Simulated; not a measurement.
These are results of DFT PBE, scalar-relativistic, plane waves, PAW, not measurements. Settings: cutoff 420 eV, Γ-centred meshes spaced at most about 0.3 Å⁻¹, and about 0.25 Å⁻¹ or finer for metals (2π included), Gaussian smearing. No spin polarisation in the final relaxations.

Each of these unrelaxed guesses is relaxed in cell and atoms within its symmetry. A guess keeps its type if space group and coordination stay and the shape of the cell changes little (axis ratios within about 15 %, angles within 6°); the volume may change.

1. As2Se

Space group F-43m (No. 216). a = 6.552 Å, b = 6.552 Å, c = 6.552 Å, α = 90.00°, β = 90.00°, γ = 90.00°
| atom | site | symmetry | x | y | z |
| --- | --- | --- | --- | --- | --- |
| As | 4d | -43m | 0.2500 | 0.2500 | 0.7500 |
| As | 4b | -43m | 0.5000 | 0.0000 | 0.0000 |
| Se | 4a | -43m | 0.0000 | 0.0000 | 0.0000 |

2. Cd2Hg3Te5

Space group R-3m:H (No. 166). a = 4.404 Å, b = 4.404 Å, c = 53.935 Å, α = 90.00°, β = 90.00°, γ = 120.00°
| atom | site | symmetry | x | y | z |
| --- | --- | --- | --- | --- | --- |
| Cd | 6c | 3m | 0.6667 | 0.3333 | 0.9333 |
| Hg | 3a | -3m | 0.0000 | 0.0000 | 0.0000 |
| Hg | 6c | 3m | 0.3333 | 0.6667 | 0.8667 |
| Te | 6c | 3m | 0.3333 | 0.6667 | 0.9667 |
| Te | 6c | 3m | 0.0000 | 0.0000 | 0.9000 |
| Te | 3b | -3m | 0.6667 | 0.3333 | 0.8333 |

3. SiCl5

Space group F-43m (No. 216). a = 8.428 Å, b = 8.428 Å, c = 8.428 Å, α = 90.00°, β = 90.00°, γ = 90.00°
```
atom  site  symmetry       x       y       z
  Si    4a      -43m  0.0000  0.0000  0.0000
  Cl   16e       .3m  0.1240  0.3760  0.8760
  Cl    4c      -43m  0.2500  0.2500  0.2500
```

4. Bi2H6Rh

Space group P-6m2 (No. 187). a = 2.725 Å, b = 2.725 Å, c = 24.272 Å, α = 90.00°, β = 90.00°, γ = 120.00°
| atom | site | symmetry | x | y | z |
| --- | --- | --- | --- | --- | --- |
| Bi | 2h | 3m. | 0.3333 | 0.6667 | 0.7691 |
| H | 2h | 3m. | 0.3333 | 0.6667 | 0.0550 |
| H | 2i | 3m. | 0.6667 | 0.3333 | 0.7144 |
| H | 2i | 3m. | 0.6667 | 0.3333 | 0.1762 |
| Rh | 1e | -6m2 | 0.6667 | 0.3333 | 0.0000 |

Q: Which guesses survive the relaxation?

A: Guesses 1, 2 and 3 keep their type. Symmetry leaves only the cell edge free in guess 1, so these can't change.

```csv
guess,kept,start group,end group,V start (Å³/atom),V end,"b/a and c/a, end over start",nearest neighbours start,nearest neighbours end
1,yes,F-43m,F-43m,23.4,23.1,"1.00, 1.00","As 4/8, Se 4","As 4/8, Se 4"
2,yes,R-3m,R-3m,30.2,28.9,"1.00, 1.00","Cd 6, Hg 6, Te 6","Cd 6, Hg 6, Te 6"
3,yes,F-43m,F-43m,24.9,21.9,"1.00, 1.00","Cl 6/16, Si 16","Cl 6/16, Si 16"
4,no,P-6m2,P-6m2,17.3,17.1,"1.00, 0.58","Bi 6, H 3, Rh 6","Bi 3, H 1/3, Rh 2"
```

Neighbours count within 15 % of an atom's shortest distance; end groups are read at 0.02 Å (0.05 Å in metals).

No dispersion correction is applied, so the spacing and binding between layers, chains or molecules are poorly described (Bi2H6Rh P-6m2). These runs have no spin–orbit coupling, which can matter for Bi, Hg and Te. In SiCl5 F-43m an odd number of electrons in the primitive cell allows no gap without spin; a larger cell or a magnetic state could open one. Si stands nearly free of neighbours here, and without spin polarisation the energy of such atoms comes out too high. A magnetic state wasn't ruled out in cells without spin, among them SiCl5 F-43m. Cells relaxed within their symmetry can be saddle points.

In counts of neighbours, a slash parts the counts of unlike sites.

Run times: 4 of the runs behind this (PBE cell relaxation; inputs of 3 to 10 atoms) took 37 s to 18 min of wall time each, on 1 to 4 threads of Intel Xeon at 2.5 GHz (Skylake/Cascade Lake). Launch command of the longest: `dft run input.yaml --threads 4 --pin off --max-ram 8192MiB --backend cpu --events-out ev --progress --plain --runs-dir out`. The hosts were shared, and the program was a development build.
